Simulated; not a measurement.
EuZrF4: competing structures

The calculation used DFT PBE, scalar-relativistic, plane waves, PAW. All cells share a 420 eV cutoff and Γ-centred k meshes spaced at most about 0.3 Å⁻¹ (about 0.25 or finer for metals, 2π included). Spin is collinear.

Energies over the elements count from the elements' standard structures at the same level (F₂ as a molecule), with no fitted energy shifts.

Temperature and zero-point effects are left out. The comparison covers the computed candidates alone. In such compounds of Eu a zero gap at this level may well be an artefact, since no Hubbard U is applied. The magnetic state reached may not be the lowest.

Invented guesses were relaxed alike, and ends that match in structure, energy and magnetic state were merged. ΔE counts from the first row. Coordination counts F atoms around Eu and Zr (those within 1.25 times the shortest such distance or 1.15 times the sum of covalent radii, 1.27 where that leaves under three; the shortest distance is added where it exceeds 1.18 times the sum of covalent radii). The ends were matched against large subsets of the Crystallography Open Database and the Materials Project, so a missing match doesn't prove that a structure is unreported.

```json
{"#": "1", "reached from": "NbVH4 type (P4/mmm)", "type and space group": "P4/mmm (No. 123)", "atoms": "6", "Å³/atom": "15.1", "coordination": "Eu 8, Zr 8", "ΔE (meV/atom)": "0", "gap on mesh (eV)": "0.00", "moments": "opposed, unequal moments (Eu +6.7, Zr -0.9 μB)", "in databases": "no match"}
{"#": "2", "reached from": "random cell", "type and space group": "P4/mmm (No. 123)", "atoms": "6", "Å³/atom": "14.7", "coordination": "Eu 8, Zr 8", "ΔE (meV/atom)": "114", "gap on mesh (eV)": "0.00", "moments": "opposed, unequal moments (Eu +6.7, Zr -0.3 μB)", "in databases": "no match"}
{"#": "3", "reached from": "ZrScFe4 type (F-43m)", "type and space group": "F-43m (No. 216)", "atoms": "6", "Å³/atom": "13.1", "coordination": "Eu 12, Zr 12 from 2.8 Å", "ΔE (meV/atom)": "1506", "gap on mesh (eV)": "0.00", "moments": "opposed, unequal moments (Eu +6.4, Zr -1.0 μB)", "in databases": "no match"}
```

The lowest: Space group P4/mmm (No. 123), tetragonal, a = 4.023 Å, c = 5.603 Å. Eu is surrounded by 8 F at 2.53 Å and 8 Zr at 3.99 Å; around Zr lie 8 F at 2.38 Å and 8 Eu at 3.99 Å; F is surrounded by 2 Zr at 2.38 Å, 2 Eu at 2.53 Å, 1 F at 2.55 Å, 4 F at 2.84 Å and 1 F at 3.05 Å. Its energy over the elements is −3.10 eV/atom. It lies below the elements, which doesn't yet make it stable against other compounds or structures. An observed structure of this formula, if there is one, may be missing.

```
Eu Zr F
1.0
     4.02303    0.00000    0.00000
     0.00000    4.02303    0.00000
     0.00000    0.00000    5.60341
Eu Zr F
1 1 4
Direct
  0.00000 0.00000 0.00000
  0.50000 0.50000 0.50000
  0.50000 0.00000 0.72752
  0.00000 0.50000 0.27248
  0.50000 0.00000 0.27248
  0.00000 0.50000 0.72752
```

The second: Space group P4/mmm (No. 123), tetragonal, a = 3.783 Å, c = 6.175 Å. Around Eu lie 8 F at 2.61 Å and 2 Zr at 3.09 Å; Zr has 8 F at 2.29 Å and 2 Eu at 3.09 Å; F is surrounded by 2 Zr at 2.29 Å, 5 F at 2.58–2.67 Å and 2 Eu at 2.61 Å. Counting F atoms around Eu and Zr, the first and the second both have Eu 8, Zr 8. Cells relaxed within their symmetry can be saddle points.

```cif
data_structure
_symmetry_space_group_name_H-M 'P4/mmm'
_symmetry_Int_Tables_number 123
_cell_length_a 3.7828
_cell_length_b 3.7828
_cell_length_c 6.1748
_cell_angle_alpha 90.000
_cell_angle_beta 90.000
_cell_angle_gamma 90.000
_cell_volume 88.36
loop_
_atom_site_label
_atom_site_type_symbol
_atom_site_symmetry_multiplicity
_atom_site_Wyckoff_symbol
_atom_site_fract_x
_atom_site_fract_y
_atom_site_fract_z
_atom_site_occupancy
Eu1 Eu 1 c 0.50000 0.50000 0.00000 1
Zr1 Zr 1 d 0.50000 0.50000 0.50000 1
F1 F 4 i 0.00000 0.50000 0.70881 1
```

Some types were kept out of the candidates beforehand, so the set may lack a known form.
